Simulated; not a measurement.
All numbers below come from an electronic-structure code, DFT PBE, scalar-relativistic, plane waves, PAW. All cells share a 420 eV cutoff and Γ-centred k meshes spaced about 0.3 Å⁻¹ or finer (0.25 for metals, 2π included). No spin polarisation in the final relaxations.

All energies are static (0 K, no zero-point motion). All come from trial cells, and lower structures may exist.

Question: These unrelaxed guesses for Al3BN2 are each relaxed within their symmetry. Order them by the energy at which they end, lowest first.
1.

```xyz
6
Lattice="3.2300 0.0000 0.0000 -1.6150 2.7973 0.0000 0.0000 0.0000 7.9100" Properties=species:S:1:pos:R:3 pbc="T T T"
Al    1.6150    0.9324    5.2736
Al    0.0000    0.0000    0.0000
Al    0.0000    1.8648    2.6364
B     0.0000    0.0000    1.9775
N     1.6150    0.9324    7.2511
N     0.0000    1.8648    4.6139
```

2.

```xyz
6
Lattice="-1.6150 1.6150 6.8500 1.6150 -1.6150 6.8500 1.6150 1.6150 -6.8500" Properties=species:S:1:pos:R:3 pbc="T T T"
Al    0.0000    1.6150    3.4250
Al    1.6150    0.0000    1.1412
Al    1.6150    0.0000    5.7088
B     0.0000    0.0000    0.0000
N     0.0000    0.0000    9.1338
N     0.0000    0.0000    4.5662
```

3.

```xyz
12
Lattice="4.8450 -2.7950 0.0000 4.8450 2.7950 0.0000 0.0000 0.0000 5.2700" Properties=species:S:1:pos:R:3 pbc="T T T"
Al    4.8450    1.8631    1.9762
Al    4.8450   -1.8631    4.6113
Al    6.4603   -0.9319    1.9762
Al    6.4603    0.9319    4.6113
Al    3.2297    0.9319    4.6113
Al    3.2297   -0.9319    1.9762
B     4.8450    1.8631    0.0000
B     4.8450   -1.8631    2.6350
N     6.4603   -0.9319    0.0000
N     6.4603    0.9319    2.6350
N     3.2297    0.9319    2.6350
N     3.2297   -0.9319    0.0000
```

Answer: 2 (ends in I-4m2, 0 meV/atom), 1 (ends in P3m1, 41 meV/atom), 3 (ends in Cmc2_1, 145 meV/atom).

A magnetic state wasn't ruled out in cells without spin, among them P3m1. With atoms moved at random, I-4m2 went lower on a coarse mesh, which no converged run confirmed. Without a clear test, and held by symmetry: P3m1 and Cmc2_1.

Some candidate types were left out of the draw beforehand, so a known form may be missing.

Cost: 6 of the runs behind this (PBE cell relaxation; inputs of 6 to 12 atoms) took 21 s to 4 min of wall time each (median 76 s), on one thread of Intel Xeon at 2.5 GHz (Skylake/Cascade Lake). Launch command: `dft run input.yaml --threads 1 --pin off --max-ram 2560MiB --backend cpu --events-out ev --progress --plain --runs-dir out`. The hosts were shared with other jobs. The program was a development build.
